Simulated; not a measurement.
All numbers below come from an electronic-structure code, DFT PBE, scalar-relativistic, plane waves, PAW. Settings: cutoff 420 eV, Γ-centred meshes spaced at most about 0.3 Å⁻¹, and about 0.25 Å⁻¹ or finer for metals (2π included), Gaussian smearing. No spin polarisation.

All energies are static (0 K, no zero-point motion).

Two relaxed structures of AlTlS3:

A.

```cif
data_structure
_symmetry_space_group_name_H-M 'R-3m:H'
_symmetry_Int_Tables_number 166
_cell_length_a 6.5566
_cell_length_b 6.5566
_cell_length_c 8.7049
_cell_angle_alpha 90.000
_cell_angle_beta 90.000
_cell_angle_gamma 120.000
_cell_volume 324.08
loop_
_atom_site_label
_atom_site_type_symbol
_atom_site_symmetry_multiplicity
_atom_site_Wyckoff_symbol
_atom_site_fract_x
_atom_site_fract_y
_atom_site_fract_z
_atom_site_occupancy
Al1 Al 3 b 0.33333 0.66667 0.16667 1
Tl1 Tl 3 a 0.00000 0.00000 0.00000 1
S1 S 9 e 0.16667 0.33333 0.33333 1
```

B.

```cif
data_structure
_symmetry_space_group_name_H-M 'P3m1'
_symmetry_Int_Tables_number 156
_cell_length_a 3.7135
_cell_length_b 3.7135
_cell_length_c 10.0966
_cell_angle_alpha 90.000
_cell_angle_beta 90.000
_cell_angle_gamma 120.000
_cell_volume 120.58
loop_
_atom_site_label
_atom_site_type_symbol
_atom_site_symmetry_multiplicity
_atom_site_Wyckoff_symbol
_atom_site_fract_x
_atom_site_fract_y
_atom_site_fract_z
_atom_site_occupancy
Al1 Al 1 a 0.00000 0.00000 0.17814 1
Tl1 Tl 1 c 0.66667 0.33333 0.82792 1
S1 S 1 b 0.33333 0.66667 0.02346 1
S2 S 1 c 0.66667 0.33333 0.28249 1
S3 S 1 a 0.00000 0.00000 0.68799 1
```

Task: Which form is favoured at zero pressure, and by what margin per atom?

Result: B is lower, by 211 meV/atom. A has space group R-3m (No. 166), 21.6 Å³/atom and no gap on its mesh; B has space group P3m1 (No. 156), 24.1 Å³/atom and a gap of 0.42 eV. Counting S atoms around Al and Tl (those within 1.25 times the shortest such distance or 1.15 times the sum of covalent radii; a plus sign parts nearer from farther groups; the shortest distance is added where it is long for a bond), A has Al 6, Tl 12 from 3.3 Å and B has Al 3+3, Tl 3+3. Both come from invented guesses. Shaken at random and relaxed again, B falls into a cell with space group Cm (No. 8), 53 meV/atom lower and the lowest form computed, so it is a saddle point or a shallow minimum.

No dispersion correction is applied, so the spacing and binding between layers, chains or molecules are poorly described (P3m1), and this can change margins and order among such cells. These runs have no spin–orbit coupling, which can matter for Tl. Kohn–Sham gaps at this level usually fall short of measured ones. The missing spin–orbit coupling can work the other way here. The zero gap of R-3m may come from the functional, which often closes small gaps. Cells without such a test can be saddle points. Some candidate types were left out of the draw beforehand, so a known form may be missing.
